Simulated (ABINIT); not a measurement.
# TePd (F-43m) in ABINIT: reference runs

How does TePd come out in PBE? The cell is run as given and disturbed.

Everything below comes from runs of ABINIT 10.8.3 (patched build). Logs are shortened: lines on timing, memory, paths and dates and some standing lists are left out, and cuts for length are marked. The log counts tension as positive stress, the text compression.

### 1 The structure

Symmetry: F-43m, No. 216, cubic system. The conventional cell has a = 6.621 Å, b = 6.621 Å, c = 6.621 Å, α = 90.00°, β = 90.00°, γ = 90.00°. Around Pd (site symmetry -43m) lie 4 Te at 2.87 Å. Te (site symmetry -43m) is surrounded by 4 Pd at 2.87 Å.

Measurements of this composition are mostly on another form, of space group No. 194.

### 2 Single point, PBE

Contents of run.abi:

```
# Pseudopotentials
pp_dirpath "./"
pseudos "Pd.GGA_PBE-JTH.xml, Te.GGA_PBE-JTH.xml"

# Structure
structure "poscar:POSCAR"
natom 2

# Plane-wave basis
ecut 22.0
pawecutdg 44.0
pawxcdev 0

# k points
kptopt 1
ngkpt 7 7 7
nshiftk 1
shiftk 0.0 0.0 0.0

# Exchange and correlation
ixc 11

# Bands and occupations
nband 16
occopt 3
tsmear 0.00183747

# SCF cycle
nstep 100
tolvrs 1.0e-9

# Output
iomode 3
prtwf 0
prteig 0
prtebands 0
enunit 2
prtden 1
prtvha 1
prtvclmb 1
prtpot 1
```

Contents of POSCAR:

```
TePd
1.0
    0.0000000000      3.3105989600      3.3105989600
    3.3105989600      0.0000000000      3.3105989600
    3.3105989600      3.3105989600      0.0000000000
Pd Te
1 1
Direct
    0.0000000000      0.0000000000      0.0000000000  Pd
    0.2500000000      0.2500000000      0.2500000000  Te
```

Potentials or basis: JTH PAW PBE v2.0.

Run with:

```sh
abinit run.abi > log 2>&1
```

run.abo:

```text
.Version 10.8.3 of ABINIT
 Symmetries : space group F-4 3 m (#216); Bravais cF (face-center cubic)
================================================================================
 Values of the parameters that define the memory need of the present run
     intxc =       0    ionmov =       0      iscf =      17    lmnmax =      18
     lnmax =       6     mgfft =      40  mpssoang =       3    mqgrid =    3001
     natom =       2  nloc_mem =       2    nspden =       1   nspinor =       1
    nsppol =       1      nsym =      24    n1xccc =       1    ntypat =       2
    occopt =       3   xclevel =       2
       mpw =        2430          nfft =       64000          nkpt =          20
 PAW method is used; the additional fine FFT grid is defined by:
   mgfftf=        54    nfftf =    157464
================================================================================
================================================================================

--------------------------------------------------------------------------------
------------- Echo of variables that govern the present computation ------------
--------------------------------------------------------------------------------
 -outvars: echo values of preprocessed input variables --------
            acell      1.0000000000E+00  1.0000000000E+00  1.0000000000E+00 Bohr
              amu      1.06420000E+02  1.27600000E+02
             ecut      2.20000000E+01 Hartree
           enunit           2
              ixc          11
         kptrlatt        7    0    0      0    7    0      0    0    7
          kptrlen      6.19324812E+01
            natom           2
            nband          16
            ngfft          40      40      40
          ngfftdg          54      54      54
             nkpt          20
            nstep         100
             nsym          24
           ntypat           2
           occopt           3
        pawecutdg      4.40000000E+01 Hartree
         pawxcdev           0
        prtebands           0
           prteig           0
           prtpot           1
         prtvclmb           1
           prtvha           1
            prtwf           0
            rprim      0.0000000000E+00  6.2561253471E+00  6.2561253471E+00
                       6.2561253471E+00  0.0000000000E+00  6.2561253471E+00
                       6.2561253471E+00  6.2561253471E+00  0.0000000000E+00
          spgroup         216
           tolvrs      1.00000000E-09
           tsmear      1.83747000E-03 Hartree
            typat      1  2
           useylm           1
           xangst      0.0000000000E+00  0.0000000000E+00  0.0000000000E+00
                       1.6552994800E+00  1.6552994800E+00  1.6552994800E+00
            xcart      0.0000000000E+00  0.0000000000E+00  0.0000000000E+00
                       3.1280626736E+00  3.1280626736E+00  3.1280626736E+00
             xred      0.0000000000E+00  0.0000000000E+00  0.0000000000E+00
                       2.5000000000E-01  2.5000000000E-01  2.5000000000E-01
            znucl       46.00000   52.00000

================================================================================

 chkinp: Checking input parameters for consistency.

================================================================================
== DATASET  1 ==================================================================

--- !DatasetInfo
iteration_state: {dtset: 1, }
dimensions: {natom: 2, nkpt: 20, mband: 16, nsppol: 1, nspinor: 1, nspden: 1, mpw: 2430, }
cutoff_energies: {ecut:  22.0, pawecutdg:  44.0, }
electrons: {nelect:   2.40000000E+01, charge:   0.00000000E+00, occopt:   3.00000000E+00, tsmear:   1.83747000E-03, }
meta: {optdriver: 0, ionmov: 0, optcell: 0, iscf: 17, paral_kgb: 0, }
...

 Exchange-correlation functional for the present dataset will be:
  GGA: Perdew-Burke-Ernzerhof functional - ixc=11
  J.P.Perdew, K.Burke, M.Ernzerhof, PRL 77, 3865 (1996)

 Real(R)+Recip(G) space primitive vectors, cartesian coordinates (Bohr,Bohr^-1):
 R(1)=  0.0000000  6.2561253  6.2561253  G(1)= -0.0799217  0.0799217  0.0799217
 R(2)=  6.2561253  0.0000000  6.2561253  G(2)=  0.0799217 -0.0799217  0.0799217
 R(3)=  6.2561253  6.2561253  0.0000000  G(3)=  0.0799217  0.0799217 -0.0799217
 Unit cell volume ucvol=  4.8971829E+02 bohr^3
 Angles (23,13,12)=  6.00000000E+01  6.00000000E+01  6.00000000E+01 degrees

 Coarse grid specifications (used for wave-functions):

 getcut: wavevector=  0.0000  0.0000  0.0000  ngfft=  40  40  40
         ecut(hartree)=     22.000   => boxcut(ratio)=   2.14123

 Fine grid specifications (used for densities):

 getcut: wavevector=  0.0000  0.0000  0.0000  ngfft=  54  54  54
         ecut(hartree)=     44.000   => boxcut(ratio)=   2.04471

--- Pseudopotential description ------------------------------------------------
- pspini: atom type   1  psp file is ./Pd.GGA_PBE-JTH.xml
 Pseudopotential format is: paw10
 basis_size (lnmax)=  6 (lmn_size= 18), orbitals=   0   0   1   1   2   2
 Spheres core radius: rc_sph= 2.51164926
 Shapefunction is SIN type: shapef(r)=[sin(pi*r/rshp)/(pi*r/rshp)]**2
 Radius for shape functions =  2.51164926
 Compensation charge density is not taken into account in XC energy/potential

- pspini: atom type   2  psp file is ./Te.GGA_PBE-JTH.xml
 Pseudopotential format is: paw10
 basis_size (lnmax)=  4 (lmn_size=  8), orbitals=   0   0   1   1
 Spheres core radius: rc_sph= 2.31107438
 Shapefunction is SIN type: shapef(r)=[sin(pi*r/rshp)/(pi*r/rshp)]**2
 Radius for shape functions =  2.10488624
 Compensation charge density is not taken into account in XC energy/potential

   3.73681771E+03                                ecore*ucvol(ha*bohr**3)
--------------------------------------------------------------------------------

================================================================================

--- !BeginCycle
iteration_state: {dtset: 1, }
solver: {iscf: 17, nstep: 100, nline: 4, wfoptalg: 10, }
tolerances: {tolvrs: 1.00E-09, }
...

     iter   Etot(hartree)      deltaE(h)  residm     nres2
 ETOT  1  -130.87725157331    -1.309E+02 4.631E+01 9.987E+01
 ETOT  2  -137.51642379921    -6.639E+00 3.092E-02 1.105E+02
 ETOT  3  -137.16061158065     3.558E-01 6.202E-02 2.530E+01
 ETOT  4  -137.14833729149     1.227E-02 1.375E-02 9.242E+00
 ETOT  5  -137.13746273764     1.087E-02 4.457E-03 3.856E+00
 ETOT  6  -137.13108508924     6.378E-03 1.190E-03 1.460E+00
 ETOT  7  -137.12869125545     2.394E-03 9.622E-04 6.252E-01
 ETOT  8  -137.12719219047     1.499E-03 1.194E-03 2.770E-02
 ETOT  9  -137.12745707002    -2.649E-04 2.322E-04 1.219E-02
 ETOT 10  -137.12745114027     5.930E-06 5.230E-04 1.823E-03
 ETOT 11  -137.12745072809     4.122E-07 1.821E-04 2.292E-04
 ETOT 12  -137.12745490762    -4.180E-06 1.933E-04 3.691E-04
 ETOT 13  -137.12745456203     3.456E-07 6.946E-05 2.685E-05
 ETOT 14  -137.12745468774    -1.257E-07 7.456E-05 3.326E-06
 ETOT 15  -137.12745471004    -2.230E-08 3.586E-05 1.114E-06
 ETOT 16  -137.12745471463    -4.599E-09 2.609E-05 6.870E-08
 ETOT 17  -137.12745471606    -1.425E-09 2.136E-05 9.259E-09
 ETOT 18  -137.12745471663    -5.681E-10 1.502E-05 1.985E-09
 ETOT 19  -137.12745471683    -2.034E-10 1.246E-05 4.086E-10

 At SCF step   19       nres2   =  4.09E-10 < tolvrs=  1.00E-09 =>converged.

 Cartesian components of stress tensor (hartree/bohr^3)
  sigma(1 1)=  2.96224294E-04  sigma(3 2)=  0.00000000E+00
  sigma(2 2)=  2.96224294E-04  sigma(3 1)=  0.00000000E+00
  sigma(3 3)=  2.96224294E-04  sigma(2 1)=  0.00000000E+00

--- !ResultsGS
iteration_state: {dtset: 1, }
comment   : Summary of ground state results
lattice_vectors:
- [  0.0000000,   6.2561253,   6.2561253, ]
- [  6.2561253,   0.0000000,   6.2561253, ]
- [  6.2561253,   6.2561253,   0.0000000, ]
lattice_lengths: [   8.84750,    8.84750,    8.84750, ]
lattice_angles: [ 60.000,  60.000,  60.000, ] # degrees, (23, 13, 12)
lattice_volume:   4.8971829E+02
convergence: {deltae: -2.034E-10, res2:  4.086E-10, residm:  1.246E-05, diffor: null, }
etotal    :  -1.37127455E+02
entropy   :   0.00000000E+00
fermie    :  -1.07844464E-01
cartesian_stress_tensor: # hartree/bohr^3
- [  2.96224294E-04,   0.00000000E+00,   0.00000000E+00, ]
- [  0.00000000E+00,   2.96224294E-04,   0.00000000E+00, ]
- [  0.00000000E+00,   0.00000000E+00,   2.96224294E-04, ]
pressure_GPa:  -8.7152E+00
xred      :
- [  0.0000E+00,   0.0000E+00,   0.0000E+00, Pd]
- [  2.5000E-01,   2.5000E-01,   2.5000E-01, Te]
cartesian_forces: # hartree/bohr
- [  5.38001773E-30,  -1.49325489E-46,  -5.38001773E-30, ]
- [ -5.38001773E-30,   1.49325489E-46,   5.38001773E-30, ]
force_length_stats: {min:   7.60849404E-30, max:   7.60849404E-30, mean:   7.60849404E-30, }
...

 Integrated electronic density in atomic spheres:
 ------------------------------------------------
 Atom  Sphere_radius  Integrated_density
    1        2.51165         16.65269696
    2        2.31107          2.99525128

================================================================================

 ----iterations are completed or convergence reached----

 Mean square residual over all n,k,spin=   58.627E-09; max=  12.460E-06
 reduced coordinates (array xred) for    2 atoms
       0.000000000000      0.000000000000      0.000000000000
       0.250000000000      0.250000000000      0.250000000000
 rms dE/dt=  3.8865E-29; max dE/dt=  6.7316E-29; dE/dt below (all hartree)
    1       0.000000000000      0.000000000000     -0.000000000000
    2       0.000000000000      0.000000000000      0.000000000000

 cartesian coordinates (angstrom) at end:
    1      0.00000000000000     0.00000000000000     0.00000000000000
    2      1.65529948000000     1.65529948000000     1.65529948000000

 cartesian forces (hartree/bohr) at end:
    1      0.00000000000000    -0.00000000000000    -0.00000000000000
    2     -0.00000000000000     0.00000000000000     0.00000000000000
 frms,max,avg= 4.3927661E-30 5.3800177E-30   0.000E+00  0.000E+00  0.000E+00 h/b

 cartesian forces (eV/Angstrom) at end:
    1      0.00000000000000    -0.00000000000000    -0.00000000000000
    2     -0.00000000000000     0.00000000000000     0.00000000000000
 frms,max,avg= 2.2588511E-28 2.7665163E-28   0.000E+00  0.000E+00  0.000E+00 e/A
 length scales=  1.000000000000  1.000000000000  1.000000000000 bohr
              =  0.529177210544  0.529177210544  0.529177210544 angstroms
 Fermi (or HOMO) energy (hartree) =  -0.10784   Average Vxc (hartree)=  -0.30219
 Eigenvalues (hartree) for nkpt=  20  k points:
 kpt#   1, nband= 16, wtk=  0.00292, kpt=  0.0000  0.0000  0.0000 (reduced coord)
  -3.18328   -1.92425   -1.92425   -1.92425   -0.50916   -0.22017   -0.22017   -0.22017
  -0.17300   -0.17300   -0.05924   -0.05924   -0.05924   -0.03461    0.11314    0.11314
      occupation numbers for kpt#   1
   2.00000    2.00000    2.00000    2.00000    2.00000    2.00000    2.00000    2.00000
   2.00000    2.00000    0.00000    0.00000    0.00000    0.00000    0.00000    0.00000
 prteigrs : prtvol=0 or 1, do not print more k-points.

 Fermi (or HOMO) energy (eV) =  -2.93460   Average Vxc (eV)=  -8.22305
 Eigenvalues (   eV  ) for nkpt=  20  k points:
 kpt#   1, nband= 16, wtk=  0.00292, kpt=  0.0000  0.0000  0.0000 (reduced coord)
 -86.62147  -52.36152  -52.36152  -52.36152  -13.85500   -5.99122   -5.99122   -5.99122
  -4.70744   -4.70744   -1.61196   -1.61196   -1.61196   -0.94191    3.07864    3.07864
 prteigrs : prtvol=0 or 1, do not print more k-points.

--- !EnergyTerms
iteration_state     : {dtset: 1, }
comment             : Components of total free energy in Hartree
kinetic             :  1.55959941421351E+01
hartree             :  3.94919004041998E+01
xc                  : -8.17314543411002E+00
Ewald energy        : -7.28793148721042E+01
psp_core            :  7.63054559916847E+00
local_psp           : -1.07699348741910E+02
PAW spherical_terms : -1.10932401736948E+01
internal            : -1.37126609076315E+02
'-kT*entropy'       : -8.64082447120518E-04
total_energy        : -1.37127473158762E+02
total_energy_eV     : -3.73142863705847E+03
...

--- !EnergyTermsDC
iteration_state     : {dtset: 1, }
comment             : '"Double-counting" decomposition of free energy'
band_energy         : -2.14449202524050E+01
Ewald energy        : -7.28793148721042E+01
psp_core            :  7.63054559916847E+00
xc_dc               : -3.99541947224163E+01
PAW spherical_terms : -1.04787063866271E+01
internal            : -1.37126590634384E+02
'-kT*entropy'       : -8.64082447120518E-04
total_energy_dc     : -1.37127454716831E+02
total_energy_dc_eV  : -3.73142813522796E+03
...

--- !EnergyTermsWithPAWCore
iteration_state     : {dtset: 1, }
comment             : 'Components of total free energy, including PAW core contributions'
Total energy        : -1.18406107119979E+04
Total energy DC     : -1.18406106935560E+04
Total energy (eV)   : -3.22199431472476E+05
Total energy DC (eV): -3.22199430970646E+05
...

 Cartesian components of stress tensor (hartree/bohr^3)
  sigma(1 1)=  2.96224294E-04  sigma(3 2)=  0.00000000E+00
  sigma(2 2)=  2.96224294E-04  sigma(3 1)=  0.00000000E+00
  sigma(3 3)=  2.96224294E-04  sigma(2 1)=  0.00000000E+00

-Cartesian components of stress tensor (GPa)         [Pressure= -8.7152E+00 GPa]
- sigma(1 1)=  8.71521963E+00  sigma(3 2)=  0.00000000E+00
- sigma(2 2)=  8.71521963E+00  sigma(3 1)=  0.00000000E+00
- sigma(3 3)=  8.71521963E+00  sigma(2 1)=  0.00000000E+00

== END DATASET(S) ==============================================================
================================================================================

 -outvars: echo values of variables after computation  --------
            acell      1.0000000000E+00  1.0000000000E+00  1.0000000000E+00 Bohr
           etotal     -1.3712745472E+02
            fcart      5.3800177301E-30 -1.4932548892E-46 -5.3800177301E-30
                      -5.3800177301E-30  1.4932548892E-46  5.3800177301E-30
            rprim      0.0000000000E+00  6.2561253471E+00  6.2561253471E+00
                       6.2561253471E+00  0.0000000000E+00  6.2561253471E+00
                       6.2561253471E+00  6.2561253471E+00  0.0000000000E+00
           strten      2.9622429439E-04  2.9622429439E-04  2.9622429439E-04
                       0.0000000000E+00  0.0000000000E+00  0.0000000000E+00
           xangst      0.0000000000E+00  0.0000000000E+00  0.0000000000E+00
                       1.6552994800E+00  1.6552994800E+00  1.6552994800E+00
             xred      0.0000000000E+00  0.0000000000E+00  0.0000000000E+00
                       2.5000000000E-01  2.5000000000E-01  2.5000000000E-01
 Calculation completed.
```

Wall time 39 s (1 thread of Arm Neoverse V2, shared host); peak memory 0.16 GiB.

Results:

```
Free energy                                           : -3731.4281 eV
Pressure                                              : -8.7 GPa
Band gap on the k mesh                                : none (metal or under the smearing width)
Valence electrons inside the program's atomic spheres : Pd 16.65; Te 3.00
```

Spin-orbit coupling is left out, which matters for the levels of Te.

### 3 Single point, PBE

Contents of run.py:

```python
import json, os
import numpy as np
from ase.units import GPa
from ase.calculators.abinit import Abinit, AbinitProfile
from ase.io import read

atoms = read('TePd.xyz')

profile = AbinitProfile(command='abinit', pp_paths=[os.path.abspath('pseudos')])
params = dict(
    pps='pawxml', xc='PBE',
    ecut=598.6505,
    pawecutdg=1197.301,
    pawxcdev=0,
    kptopt=1,
    ngkpt=[7, 7, 7],
    nshiftk=1,
    shiftk=[0.0, 0.0, 0.0],
    ixc=11,
    nband=16,
    occopt=3,
    tsmear=0.05,
    nstep=100,
    tolvrs=1e-09,
    prtwf=0,
    prtden=0,
)

atoms.calc = Abinit(profile=profile, directory='run', **params)
energy = atoms.get_potential_energy()
forces = atoms.get_forces()
stress = atoms.get_stress()
print(f'energy {energy:.6f} eV')
print('forces (eV/A)')
print(np.round(forces, 5))
print('stress (GPa, Voigt, tension positive)', np.round(stress / GPa, 4))
json.dump(dict(energy=energy, forces=forces.tolist(), stress=stress.tolist(), cell=atoms.cell.tolist(), frac=atoms.get_scaled_positions(wrap=False).tolist()), open('results.json', 'w'))
```

Contents of TePd.xyz:

```xyz
2
Lattice="0.0000000000 3.3105989600 3.3105989600 3.3105989600 0.0000000000 3.3105989600 3.3105989600 3.3105989600 0.0000000000" Properties=species:S:1:pos:R:3 pbc="T T T"
Pd     0.0000000000      0.0000000000      0.0000000000
Te     1.6552994800      1.6552994800      1.6552994800
```

Potentials or basis: JTH PAW PBE v2.0.

Run with:

```sh
python run.py
```

Wall time 39 s (1 thread of Arm Neoverse V2, shared host); peak memory 0.15 GiB.

It converged, with:

| Quantity | Value |
| --- | --- |
| Free energy | -3731.4281 eV |
| Pressure | -8.7 GPa |
| Band gap on the k mesh | none (metal or under the smearing width) |
| Valence electrons inside the program's atomic spheres | Pd 16.65; Te 3.00 |

Levels at points of the mesh, in eV from the Fermi level:
```csv
k point,band 9,band 10,band 11,band 12,band 13,band 14,band 15,band 16
"(0.00, 0.00, 0.00)",-1.77,-1.77,1.32,1.32,1.32,1.99,6.01,6.01
```

The run has no spin-orbit coupling, so splittings on Te are missing.

### 4 Single point, PBE (atoms moved at random, drawn with an rms of 0.05 Å)

Contents of run.abi:

```
# Pseudopotentials
pp_dirpath "./"
pseudos "Pd.GGA_PBE-JTH.xml, Te.GGA_PBE-JTH.xml"

# Structure
acell 8.8474973078 8.8474973078 8.8474973078
rprim
     0.0000000000     0.7071067812     0.7071067812
     0.7071067812     0.0000000000     0.7071067812
     0.7071067812     0.7071067812     0.0000000000
ntypat 2
znucl 46 52
natom 2
typat 1 2
xcart
     0.0034595759     0.0118387019     0.0064920846
     1.6794734736     1.6814399694     1.6092159425 Angstrom
chkprim 0
chksymtnons 0
tolsym 1.0e-6

# Plane-wave basis
ecut 598.650497 eV
pawecutdg 44.0
pawxcdev 0

# k points
kptopt 1
ngkpt 7 7 7
nshiftk 1
shiftk 0.0 0.0 0.0

# Exchange and correlation
ixc 11

# Bands and occupations
nband 16
occopt 3
tsmear 0.05 eV

# SCF cycle
nstep 100
tolvrs 1.0e-9

# Output
iomode 3
prtwf 0
prtden 0
prteig 0
prtebands 0
enunit 2
```

Run with:

```sh
abinit run.abi > log 2>&1
```

It took 5.9 min on 1 thread of Arm Neoverse V2, shared host; peak memory 0.34 GiB.

Results (log left out):

```
Free energy                                           : -3731.4254 eV
Pressure                                              : -8.7 GPa
Largest force                                         : 0.099 eV/Å
Band gap on the k mesh                                : none (metal or under the smearing width)
Valence electrons inside the program's atomic spheres : Pd 16.66; Te 3.00
```

Forces in eV/Å, atoms in the order of the input:
```
Pd   0.038  0.030 -0.086
Te  -0.038 -0.030  0.086
```

Levels at points of the mesh, in eV from the Fermi level:
```tsv
k point	band 8	band 9	band 10	band 11	band 12	band 13	band 14	band 15	band 16
(0.00, 0.00, 0.00)	-3.00	-1.77	-1.77	1.29	1.32	1.35	2.00	6.01	6.01
```

The run has no spin-orbit coupling, so splittings on Te are missing.
